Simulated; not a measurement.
**Calculated with an electronic-structure code: NbOsO4, relaxation**

The input file (plane waves):

```yaml
crystal:
  lattice:
    - [0.0, 3.697207, 0.0]
    - [6.171599, -1.848604, 0.0]
    - [1.982195, 0.0, -6.136997]
  atoms:
    - { symbol: O, position: [0.11344, 0.27468, 0.4853] }
    - { symbol: O, position: [0.83876, 0.72532, 0.5147] }
    - { symbol: O, position: [0.25313, 0.51886, 0.8539] }
    - { symbol: O, position: [0.73427, 0.48114, 0.1461] }
    - { symbol: Nb, position: [0.10317, 0.20634, 0.76946] }
    - { symbol: Nb, position: [0.89683, 0.79366, 0.23054] }
    - { symbol: O, position: [0.37116, 0.72492, 0.201] }
    - { symbol: O, position: [0.64624, 0.27508, 0.799] }
    - { symbol: O, position: [0.08013, 0.10966, 0.1391] }
    - { symbol: O, position: [0.97047, 0.89034, 0.8609] }
    - { symbol: Os, position: [0.20479, 0.39422, 0.18645] }
    - { symbol: Os, position: [0.81057, 0.60578, 0.81355] }
  symmetry: { tolerance: 0.0003 }
kpoints:
  mp_grid: { grid: [6, 6, 4], shift: [0, 0, 0] }
magnetization:
  spin_polarized: false
scf:
  occupations: { method: fermi_dirac, width: 0.0212 }
  lower_state_search: "off"
hamiltonian:
  pseudopotentials: { kind: paw }
  xc: r2scan
basis:
  ecutwfc: 500
  fft_grid_basis: typed
relax:
  max_steps: 80
  cell: { p_target: 0.0 }
  f_tol: 0.03
output:
  forces: true
  stress: true
  eigenvalues: true
  populations: true
  elf: true
  write_potential: true
  volumetric_format: npy
  dos:
    e_range: [-12, 8]
    de: 0.05
    projected: { site_lists: { Nb: [Nb], O: [O], Os: [Os] } }
  bader: false
checkpoint:
  read: saved_state
```

The command:

```bash
dft run input.yaml --threads 2 --pin off --max-ram 2560MiB --backend cpu --events-out ev --progress --plain --runs-dir out
```

Origin of the cell: a known structure type with other elements, at an estimated volume, so it need not be a known compound.

The saved state is a converged single point of the same cell.

Steps («new basis» is an SCF on plane waves selected anew at the same cell):

| step | ΔF (meV/atom) | max force component (eV/Å) | P (GPa) | volume (Å³) | SCF iterations | step was |
| --- | --- | --- | --- | --- | --- | --- |
| 1 | 0.0 | 1.878 | 36.98 | 140.03 | 7 | accepted |
| 2 | -179.1 | 0.915 | 1.01 | 157.65 | 9 | accepted |
| 3 | -188.2 | 0.707 | -0.28 | 158.30 | 7 | accepted |
| 4 | -190.0 | 0.764 | -2.98 | 158.47 | 9 | accepted |
| 5 | -199.5 | 0.248 | -1.53 | 157.58 | 8 | accepted |
| 6 | -203.9 | 0.538 | -0.96 | 156.58 | 7 | accepted |
| 7 | -211.3 | 0.437 | -1.38 | 155.60 | 8 | accepted |
| 8 | -195.6 | 1.521 | -0.30 | 152.50 | 8 | rejected |
| 9 | -215.6 | 0.191 | -0.08 | 153.92 | 12 | accepted |
| 10 | -215.9 | 0.060 | 0.03 | 153.69 | 6 | accepted |
| 11 | -215.9 | 0.015 | -0.03 | 153.78 | 6 | accepted |
| 12 | -215.9 | 0.006 | 0.01 | 153.78 | 6 | accepted |
| 13 | -216.7 | 0.007 | 0.02 | 153.78 | 7 | new basis |
| 14 | -216.7 | 0.003 | -0.01 | 153.80 | 6 | accepted |
| 15 | -216.7 | 0.003 | -0.01 | 153.80 | 5 | new basis |

Step 1, with forces in eV/Å:

```xyz
12
Lattice="0.000 3.697 0.000 6.172 -1.849 0.000 1.982 0.000 -6.137" Properties=species:S:1:pos:R:3:forces:R:3 pbc="T T T" step=1
O     2.657   -0.088   -2.978   -0.022    0.486    0.139
O     5.497    1.760   -3.159    0.022    0.486   -0.139
O     4.895   -0.023   -5.240    0.050    1.878    0.942
O     3.259    1.825   -0.897   -0.050    1.878   -0.942
Nb    2.799    0.000   -4.722   -1.178    0.796   -1.470
Nb    5.355    1.849   -1.415    1.178    0.796    1.470
O     4.872    0.032   -1.234   -0.434   -1.110    0.236
O     3.281    1.881   -4.903    0.434   -1.110   -0.236
O     0.953    0.094   -0.854   -1.536   -0.209    0.300
O     7.201    1.942   -5.283    1.536   -0.209   -0.300
Os    2.803    0.028   -1.144    0.973   -1.842    0.171
Os    5.351    1.877   -4.993   -0.973   -1.842   -0.171
```

Step 2, with forces in eV/Å:

```xyz
12
Lattice="0.000 3.857 0.000 6.412 -1.929 -0.016 2.075 0.000 -6.379" Properties=species:S:1:pos:R:3:forces:R:3 pbc="T T T" step=2
O     2.790    0.012   -3.118    0.192   -0.010   -0.238
O     5.698    1.941   -3.278   -0.192   -0.010    0.238
O     5.091   -0.009   -5.445   -0.099    0.662    0.248
O     3.397    1.919   -0.950    0.099    0.662   -0.248
Nb    2.896   -0.016   -4.926   -0.422    0.316   -0.115
Nb    5.591    1.913   -1.469    0.422    0.316    0.115
O     5.059    0.008   -1.310   -0.248   -0.223    0.047
O     3.429    1.937   -5.086    0.248   -0.223   -0.047
O     0.992    0.026   -0.894   -0.915   -0.112    0.161
O     7.496    1.954   -5.502    0.915   -0.112   -0.161
Os    2.932    0.024   -1.203    0.642   -0.632    0.144
Os    5.555    1.953   -5.193   -0.642   -0.632   -0.144
```

Step 3, with forces in eV/Å:

```xyz
12
Lattice="0.000 3.891 0.000 6.407 -1.945 -0.027 2.085 0.000 -6.360" Properties=species:S:1:pos:R:3:forces:R:3 pbc="T T T" step=3
O     2.830    0.016   -3.112    0.013   -0.025    0.091
O     5.662    1.962   -3.275   -0.013   -0.025   -0.091
O     5.098    0.001   -5.407   -0.027    0.391    0.273
O     3.394    1.946   -0.979    0.027    0.391   -0.273
Nb    2.907   -0.010   -4.921   -0.119    0.192   -0.169
Nb    5.584    1.936   -1.466    0.119    0.192    0.169
O     5.062    0.011   -1.303   -0.126   -0.158    0.025
O     3.430    1.956   -5.084    0.126   -0.158   -0.025
O     0.983    0.005   -0.883   -0.549   -0.001    0.028
O     7.508    1.950   -5.504    0.549   -0.001   -0.028
Os    2.945    0.021   -1.189    0.707   -0.399    0.092
Os    5.546    1.966   -5.197   -0.707   -0.399   -0.092
```

Step 4, with forces in eV/Å:

```xyz
12
Lattice="0.000 4.027 0.000 6.351 -2.013 -0.116 2.155 0.000 -6.236" Properties=species:S:1:pos:R:3:forces:R:3 pbc="T T T" step=4
O     2.946    0.012   -3.050   -0.186   -0.021    0.435
O     5.559    2.026   -3.302    0.186   -0.021   -0.435
O     5.107    0.033   -5.203    0.004   -0.500   -0.285
O     3.398    2.047   -1.148   -0.004   -0.500    0.285
Nb    2.939    0.013   -4.861    0.764   -0.073    0.330
Nb    5.567    2.027   -1.490   -0.764   -0.073   -0.330
O     5.117    0.017   -1.312    0.272   -0.087    0.035
O     3.388    2.031   -5.040   -0.272   -0.087   -0.035
O     1.001   -0.031   -0.850    0.447    0.204   -0.081
O     7.504    1.982   -5.501   -0.447    0.204    0.081
Os    3.050    0.001   -1.124   -0.422    0.477    0.504
Os    5.456    2.015   -5.228    0.422    0.477   -0.504
```

Step 5, with forces in eV/Å:

```xyz
12
Lattice="0.000 3.965 0.000 6.376 -1.983 -0.089 2.137 0.000 -6.262" Properties=species:S:1:pos:R:3:forces:R:3 pbc="T T T" step=5
O     2.901    0.009   -3.037   -0.118   -0.012    0.195
O     5.613    1.991   -3.315    0.118   -0.012   -0.195
O     5.123    0.019   -5.240    0.036   -0.212    0.016
O     3.390    2.002   -1.112   -0.036   -0.212   -0.016
Nb    2.951    0.002   -4.849    0.069   -0.001   -0.122
Nb    5.562    1.985   -1.502   -0.069   -0.001    0.122
O     5.085    0.008   -1.308    0.114   -0.019    0.004
O     3.429    1.991   -5.044   -0.114   -0.019   -0.004
O     0.974    0.000   -0.854    0.151    0.031   -0.097
O     7.539    1.982   -5.497   -0.151    0.031    0.097
Os    3.001    0.007   -1.114    0.151    0.213    0.248
Os    5.513    1.990   -5.237   -0.151    0.213   -0.248
```

Step 7, with forces in eV/Å:

```xyz
12
Lattice="0.000 3.975 0.000 6.366 -1.988 -0.166 2.210 0.000 -6.207" Properties=species:S:1:pos:R:3:forces:R:3 pbc="T T T" step=7
O     2.932    0.008   -2.979   -0.124   -0.016   -0.409
O     5.643    1.995   -3.394    0.124   -0.016    0.409
O     5.172    0.019   -5.148   -0.123   -0.264    0.166
O     3.404    2.007   -1.225    0.123   -0.264   -0.166
Nb    3.005    0.005   -4.792    0.091   -0.022    0.224
Nb    5.570    1.992   -1.580   -0.091   -0.022   -0.224
O     5.107    0.003   -1.344    0.122    0.047    0.075
O     3.469    1.991   -5.029   -0.122    0.047   -0.075
O     0.982    0.004   -0.836    0.336    0.005   -0.078
O     7.594    1.991   -5.537   -0.336    0.005    0.078
Os    3.025    0.007   -1.052   -0.232    0.250    0.437
Os    5.551    1.994   -5.321    0.232    0.250   -0.437
```

Step 9, with forces in eV/Å:

```xyz
12
Lattice="0.000 3.944 0.000 6.362 -1.972 -0.206 2.248 0.000 -6.206" Properties=species:S:1:pos:R:3:forces:R:3 pbc="T T T" step=9
O     2.920    0.008   -2.982   -0.014   -0.005   -0.191
O     5.691    1.980   -3.430    0.014   -0.005    0.191
O     5.185    0.009   -5.137    0.084   -0.022    0.021
O     3.426    1.981   -1.275   -0.084   -0.022   -0.021
Nb    3.023    0.006   -4.788    0.031   -0.005    0.178
Nb    5.588    1.979   -1.624   -0.031   -0.005   -0.178
O     5.114    0.006   -1.358    0.045    0.019   -0.013
O     3.497    1.978   -5.054   -0.045    0.019    0.013
O     1.002    0.007   -0.833    0.038    0.002   -0.042
O     7.609    1.979   -5.579   -0.038    0.002    0.042
Os    3.022    0.008   -1.042    0.014    0.011    0.058
Os    5.589    1.981   -5.370   -0.014    0.011   -0.058
```

Step 10, with forces in eV/Å:

```xyz
12
Lattice="0.000 3.938 0.000 6.353 -1.969 -0.213 2.252 0.000 -6.217" Properties=species:S:1:pos:R:3:forces:R:3 pbc="T T T" step=10
O     2.913    0.008   -2.989    0.000   -0.002   -0.044
O     5.692    1.977   -3.441    0.000   -0.002    0.044
O     5.194    0.007   -5.145   -0.024    0.019   -0.018
O     3.411    1.976   -1.285    0.024    0.019    0.018
Nb    3.026    0.007   -4.792   -0.059    0.005    0.035
Nb    5.580    1.977   -1.638    0.059    0.005   -0.035
O     5.109    0.008   -1.371    0.023   -0.005    0.008
O     3.497    1.977   -5.059   -0.023   -0.005   -0.008
O     1.002    0.008   -0.836   -0.038   -0.004   -0.015
O     7.604    1.977   -5.594    0.038   -0.004    0.015
Os    3.018    0.007   -1.043   -0.060   -0.013   -0.030
Os    5.587    1.977   -5.387    0.060   -0.013    0.030
```

Step 11, with forces in eV/Å:

```xyz
12
Lattice="0.000 3.939 0.000 6.356 -1.969 -0.214 2.254 0.000 -6.218" Properties=species:S:1:pos:R:3:forces:R:3 pbc="T T T" step=11
O     2.914    0.008   -2.991    0.000    0.000   -0.008
O     5.696    1.977   -3.441    0.000    0.000    0.008
O     5.196    0.007   -5.148   -0.001    0.007   -0.012
O     3.415    1.977   -1.284    0.001    0.007    0.012
Nb    3.027    0.008   -4.792   -0.015    0.002    0.008
Nb    5.584    1.977   -1.640    0.015    0.002   -0.008
O     5.113    0.008   -1.371   -0.008   -0.004    0.002
O     3.498    1.977   -5.061    0.008   -0.004   -0.002
O     1.002    0.008   -0.837   -0.011   -0.001   -0.013
O     7.609    1.977   -5.595    0.011   -0.001    0.013
Os    3.018    0.007   -1.045    0.009   -0.005    0.007
Os    5.592    1.977   -5.387   -0.009   -0.005   -0.007
```

Step 15, with forces in eV/Å:

```xyz
12
Lattice="0.000 3.939 0.000 6.355 -1.970 -0.214 2.254 0.000 -6.220" Properties=species:S:1:pos:R:3:forces:R:3 pbc="T T T" step=15
O     2.915    0.008   -2.992    0.000    0.000    0.000
O     5.694    1.977   -3.442    0.000    0.000    0.000
O     5.195    0.008   -5.151    0.000   -0.001    0.000
O     3.414    1.977   -1.283    0.000   -0.001    0.000
Nb    3.026    0.007   -4.793    0.001    0.001    0.000
Nb    5.583    1.977   -1.641   -0.001    0.001    0.000
O     5.112    0.007   -1.371    0.000    0.000    0.001
O     3.497    1.977   -5.063    0.000    0.000   -0.001
O     1.001    0.007   -0.838   -0.001    0.000   -0.001
O     7.608    1.977   -5.596    0.001    0.000    0.001
Os    3.018    0.008   -1.045    0.003    0.001   -0.001
Os    5.591    1.977   -5.389   -0.003    0.001    0.001
```

* Free energy lowered by: 216.7 meV/atom
* Volume change: 9.83 %
* Final pressure: -0.01 GPa
* Relaxation steps listed: 15
* Formation energy (elements under the same functional, gases as molecules, uncorrected): -1.831 eV/atom
* Gap on the mesh: none (metal)

Caveats: no moments, though an odd count or open d shells may carry them; no spin-orbit coupling, though heavy elements are present; the relaxation held the start's symmetry, so the end may be a saddle point.

The run took 18 min on 2 threads of Arm Neoverse V1 (shared host), peak memory 0.95 GiB, from a saved density.
